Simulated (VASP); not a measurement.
Here is a VASP 6.6.1 calculation.

Contents of INCAR:

```
SYSTEM = TaS2
PREC = Accurate
ENCUT = 520
EDIFF = 1E-6
ISMEAR = 0
SIGMA = 0.1
LREAL = .False.
LASPH = .True.
NELM = 100
ALGO = Fast
ISIF = 2
LWAVE = .False.
LCHARG = .True.
LDIPOL = .True.
IDIPOL = 3
DIPOL = 0.5 0.5 0.500
GGA = PE
IVDW = 12
LELF = .True.
LVHAR = .True.
LVACPOTAV = .True.
NBANDS = 18
```

KPOINTS

```
Automatic mesh
0
Gamma
  15 15 1
  0 0 0
```

File POSCAR:

```
TaS2
1.0
    3.3078916278      0.0000000000      0.0000000000
   -1.6539458139      2.8647181826      0.0000000000
    0.0000000000      0.0000000000     32.0000000000
Ta S
1 2
Direct
    0.0000000000      0.0000000000      0.5000000000
    0.3333333333      0.6666666667      0.5491037819
    0.3333333333      0.6666666667      0.4508962181
```

Potentials or basis: VASP PAW PBE potentials, release 64 (Ta_pv, S).

Command:

```sh
$ cat potpaw_PBE.64/Ta_pv/POTCAR potpaw_PBE.64/S/POTCAR > POTCAR
$ mpirun -np 1 vasp_std > vasp.out
```

What does it give for the largest force?

0.056 eV/Å.

Estimate the dispersion energy per atom.

-0.289 eV.

Predict the work function of the upper face.

5.88 eV.

Forces in eV/Å, atoms in the order of the input:
```
Ta   0.000  0.000  0.000
S    0.000  0.000 -0.056
S    0.000  0.000  0.056
```

Spin-orbit coupling is left out, which matters for the levels of Ta.

The PBE+D3(BJ) single point behind this (3 atoms in its input) took 3.2 min (wall time) on one MPI rank of AMD EPYC 9R45 (Zen 5). The host was shared with other jobs.
